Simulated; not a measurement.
Level of theory: DFT PBE, scalar-relativistic, plane waves, PAW. All cells share a 420 eV cutoff and Γ-centred k meshes spaced at most about 0.3 Å⁻¹ (about 0.25 or finer for metals, 2π included). Collinear spin in cells that started with moments and kept them past the coarse steps, no spin elsewhere.

All energies are static (0 K, no zero-point motion).

Two forms of Co2Si3Ru were relaxed alike.

A. (site moments Co 0.8 (×2); Ru 0.3 μB)

Space group P-3m1 (No. 164). a = 3.997 Å, b = 3.997 Å, c = 5.029 Å, α = 90.00°, β = 90.00°, γ = 120.00°
```tsv
atom	site	symmetry	x	y	z
Co	2d	3m.	0.6667	0.3333	0.8351
Si	1a	-3m.	0.0000	0.0000	0.0000
Si	2d	3m.	0.3333	0.6667	0.6885
Ru	1b	-3m.	0.0000	0.0000	0.5000
```

B. (no spin)

Space group P4/mmm (No. 123). a = 2.889 Å, b = 2.889 Å, c = 8.206 Å, α = 90.00°, β = 90.00°, γ = 90.00°
| atom | site | symmetry | x | y | z |
| --- | --- | --- | --- | --- | --- |
| Co | 2g | 4mm | 0.0000 | 0.0000 | 0.8408 |
| Si | 1c | 4/mmm | 0.5000 | 0.5000 | 0.0000 |
| Si | 2h | 4mm | 0.5000 | 0.5000 | 0.3192 |
| Ru | 1b | 4/mmm | 0.0000 | 0.0000 | 0.5000 |

**Question.** Which arrangement of the elements on these sites is preferred, and by what margin?

**Answer.** B is lower, by 32 meV/atom. The two share one framework of sites and differ in which element sits where. A has space group P-3m1 (No. 164), 11.6 Å³/atom and no gap on its mesh; B has space group P4/mmm (No. 123), 11.4 Å³/atom and no gap. Counting Si atoms around Co and Ru (those within 1.25 times the shortest such distance or 1.15 times the sum of covalent radii), A and B both have Co 8, Ru 8. Their magnetic states differ too. In A, around Co lie 7 Si at 2.40–2.45 Å, 1 Si at 2.63 Å, 3 Co at 2.84 Å and 3 Ru at 2.86 Å; Si on a site of symmetry -3m has 6 Co at 2.45 Å, 2 Ru at 2.51 Å and 6 Si at 2.79 Å; Ru is surrounded by 8 Si at 2.49–2.51 Å and 6 Co at 2.86 Å; 1 more site not described. In B, around Co lie 8 Si at 2.42–2.43 Å, 1 Co at 2.61 Å, 1 Ru at 2.80 Å and 4 Co at 2.89 Å; Si on a site of symmetry 4/mmm has 8 Co at 2.42 Å, 2 Si at 2.62 Å and 4 Si at 2.89 Å; Ru has 8 Si at 2.52 Å, 2 Co at 2.80 Å and 4 Ru at 2.89 Å; 1 more site not described. Both come from invented guesses.

The magnetic state reached may not be the lowest. Trial moments died out on the coarse mesh in P4/mmm; another magnetic start might hold. Cells relaxed within their symmetry can be saddle points.

Wall time of the runs with 6 atoms in the input, where recorded: PBE single point, 12 s; PBE cell relaxation (2 runs), 1.7 to 3.8 min each. They ran on one thread of Arm Neoverse V2. Launch command: `dft run input.yaml --threads 1 --pin off --max-ram 2560MiB --backend cpu --events-out ev --progress --plain --runs-dir out`. This isn't a like-for-like benchmark. The hosts were shared, so the times are rough. The program was a development build.
